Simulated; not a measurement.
**As2PbO6, a known structure type with other elements, at an estimated volume**

```xyz
9
Lattice="4.9827 0.0000 0.0000 -2.4914 4.3152 0.0000 0.0000 0.0000 5.0231" Properties=species:S:1:pos:R:3 pbc="T T T"
Pb    0.0000    0.0000    0.0000
As   -0.0002    2.8769    2.5115
As    2.4916    1.4382    2.5115
O     3.1107    0.0000    1.4632
O    -1.5554    2.6939    1.4632
O     0.9360    1.6212    1.4632
O    -0.9360    1.6212    3.5598
O     1.8720    0.0000    3.5598
O     1.5554    2.6939    3.5598
```

Level: PBE, no spin polarisation; 420 eV; 6×6×5 Γ-centred mesh; gaussian occupations (width 0.2144 eV); the program, fixed geometry.

Charges: Bader charges in e: As +2.60, Pb +1.54, O -1.12. In the mean As gives up most and O takes most.
Forces: The largest is on O8 (and as large on other atoms): 1.41 eV/Å, components (1.07, 0.00, -0.92). It makes 52° with the line to a nearest neighbour, As2 at 1.88 Å.
Band edges: Within 0.7 eV of the edges, the states project mainly on O p (56 %) and Pb s (35 %) below the gap and on O p (46 %) and As s (32 %) above it.
Stress: The pressure is 7.8 GPa (compression positive), so with the atoms held at these fractions the cell would first expand; the forces are large, so a full relaxation may end otherwise. The principal stresses 5.6, 5.6, 12.1 GPa differ, so its shape would change too.
Electronic structure: The gap is 0.86 eV, indirect (the least direct gap found is 1.44 eV).
Formation energy: -1.16 eV an atom against the elements' usual phases (free molecules for gases, crystals otherwise, with no correction for O₂ or N₂), so it is bound against them; other compounds may still compete. Relaxing would lower it.
Contacts: As–O at 1.88 Å: least valence density 0.92 e/Å³ and ELF 0.56 there. Pb–O at 2.38 Å: least valence density 0.38 e/Å³ and ELF 0.16 there, a closed-shell (ionic or weak) contact. These are pseudo-fields; inside the PAW spheres they differ from the all-electron ones.

Origin: a known structure type with other elements, at an estimated volume, so it need not be a known compound. Caveats: no spin-orbit coupling, which can shift this gap by tenths of an eV; wide smearing; the mesh misses a band edge that the path finds.

Run time: the run behind this (9 atoms in its input) took 71 s of wall time on one thread (processor not recorded). The program was a development build.
